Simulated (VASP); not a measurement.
# GaP: terms of the propagated Hamiltonian

GaP, F-43m (no. 216), 2 atoms in the cell. PBE, TDDFT by time evolution; PAW potentials Ga_d_GW, P_GW (PBE set).

## Input

INCAR.step1:
```
SYSTEM = GaP
EDIFF = 1E-8
ENCUT = 410
ISMEAR = 0
KPAR = 4
LASPH = .True.
LCHARG = .False.
LEPSILON = .True.
LRPA = .True.
LWAVE = .False.
PREC = Accurate
SIGMA = 0.02
```

INCAR.step2:
```
SYSTEM = GaP
ALGO = Normal
CSHIFT = 0.1
EDIFF = 1E-7
ENCUT = 410
GGA = PE
ISMEAR = 0
KPAR = 4
LASPH = .True.
LCHARG = .False.
LOPTICS = .True.
LWAVE = .True.
NBANDS = 21
NEDOS = 2000
PREC = Accurate
SIGMA = 0.02
```

INCAR.step3:
```
SYSTEM = GaP
ALGO = TIMEEV
CSHIFT = 0.2
ENCUT = 410
GGA = PE
IEPSILON = 1
ISMEAR = 0
ISTART = 1
KPAR = 4
LADDER = .False.
LASPH = .True.
LCHARG = .False.
LFXC = .True.
LHARTREE = .True.
LWAVE = .False.
NBANDS = 21
NBANDSO = 4
NBANDSV = 8
NELM = 1000
OMEGAMAX = 20
PREC = Accurate
SIGMA = 0.02
```

INCAR.step4, as INCAR.step3 but for:
```
- LFXC = .True.
- LHARTREE = .True.
+ LFXC = .False.
+ LHARTREE = .False.
```

INCAR.step5, as INCAR.step4 but for:
```
- LHARTREE = .False.
+ LHARTREE = .True.
```

INCAR.step6, as INCAR.step5 but for:
```
- CSHIFT = 0.2
- LFXC = .False.
- NELM = 1000
+ CSHIFT = 0.1
+ LFXC = .True.
+ NELM = 2000
```

INCAR.step7, as INCAR.step6 but for:
```
- CSHIFT = 0.1
- LADDER = .False.
- LFXC = .True.
- NELM = 2000
+ AEXX = 0.0952
+ CSHIFT = 0.2
+ HFSCREEN = 1.24
+ LADDER = .True.
+ LFXC = .False.
+ LHFCALC = .True.
+ LMODELHF = .True.
+ NELM = 1000
```

KPOINTS.step1:
```
k-points
0
Gamma
  8 8 8
```

KPOINTS.step2:
```
k-points
0
Gamma
  3 3 3
```

POSCAR:
```
GaP
1.0
    0.0000000000      2.7252500000      2.7252500000
    2.7252500000      0.0000000000      2.7252500000
    2.7252500000      2.7252500000      0.0000000000
Ga P
1 1
Direct
    0.0000000000      0.0000000000      0.0000000000
    0.7500000000      0.7500000000      0.7500000000
```

Commands (each step's output is kept before the next begins):
```
cat potpaw_PBE.64/Ga_d_GW/POTCAR potpaw_PBE.64/P_GW/POTCAR > POTCAR
cp INCAR.step1 INCAR
cp KPOINTS.step1 KPOINTS
mpirun -np 4 vasp_std > vasp.out
rm WAVECAR CHG
cp INCAR.step2 INCAR
cp KPOINTS.step2 KPOINTS
mpirun -np 4 vasp_std > vasp.out
cp INCAR.step3 INCAR
mpirun -np 4 vasp_std > vasp.out
cp INCAR.step4 INCAR
mpirun -np 4 vasp_std > vasp.out
cp INCAR.step5 INCAR
mpirun -np 4 vasp_std > vasp.out
cp INCAR.step6 INCAR
mpirun -np 4 vasp_std > vasp.out
cp INCAR.step7 INCAR
mpirun -np 4 vasp_std > vasp.out
```

## Result

- Direct gap on the mesh (eV): 1.80
- Gap on the mesh (eV): 1.70
- Bands: 21

One ground state, settings moved in the last step alone:

| Settings | ε at zero frequency | Time (s) |
|---|---|---|
| LOPTICS | 29.74 | 2 |
| LHARTREE and LFXC on | 28.81 | 102 |
| LHARTREE and LFXC off (independent particles) | 29.43 | 8 |
| LHARTREE on alone, with the same result (the density and its full potential are propagated either way) | 28.81 | 102 |
| LHARTREE and LFXC on, CSHIFT 0.1 and more steps | 29.09 | 196 |
| model screening (ladder) | 28.30 | 1628 |

AEXX = 0.0952 is one over the ε of the first step (10.5), and HFSCREEN = 1.24 comes from a published table.

Limits: The 3×3×3 mesh is coarse for a spectrum: peaks stand apart that a denser mesh merges, and ε at zero frequency comes out too high; the pairs hold 4 valence and 8 conduction bands, and what lies beyond is missing from ε.

VASP 6.6.1 took 2086 s on 4 cores (AMD EPYC 9R45 (Zen 5)), a shared host.
